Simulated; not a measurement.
The system is CrN.

```
Cr N
1.0
     2.60648    0.00000    0.00000
     0.00000    2.60648    0.00000
     0.00000    0.00000    2.60648
Cr N
1 1
Direct
  0.00000 0.00000 0.00000
  0.50000 0.50000 0.50000
```

The cell comes from a database or a generator and needn't be the stable form of this composition.

Base run:

```yaml
Program: an electronic-structure code
Functional: PBE
Potentials_or_basis: built-in PAW
Cutoff: "420 eV (not typed: the program's choice for these potentials)"
k_mesh: 10 × 10 × 10
Occupations: fermi-dirac, width 0.05 eV
Spin: no spin polarisation
```

Its results: band gap on the k mesh none (metal or under the smearing width); pressure -32.4 GPa.

**Question.** The run is repeated on the same cell with these changes: spin from no spin polarisation to collinear spin, ferromagnetic start. What comes out?

**Answer.** Band gap on the k mesh none (metal or under the smearing width); pressure -27.1 GPa; net moment 1.08 μB per cell; site moments Cr +1.15; N -0.21 μB.

Caveats: the pressure on the cell as given is tens of GPa (some runs); a cell with one magnetic atom can't hold antiferromagnetic order, which such compounds often take (some runs).

Of two timed runs behind this (PBE single point; inputs of 2 atoms), the shorter needed 0.74 s of wall time and the longer 1.8 s, on 2 threads of Intel Xeon Platinum 8375C (Ice Lake). The hosts were shared, so the times are rough. The program was a development build.
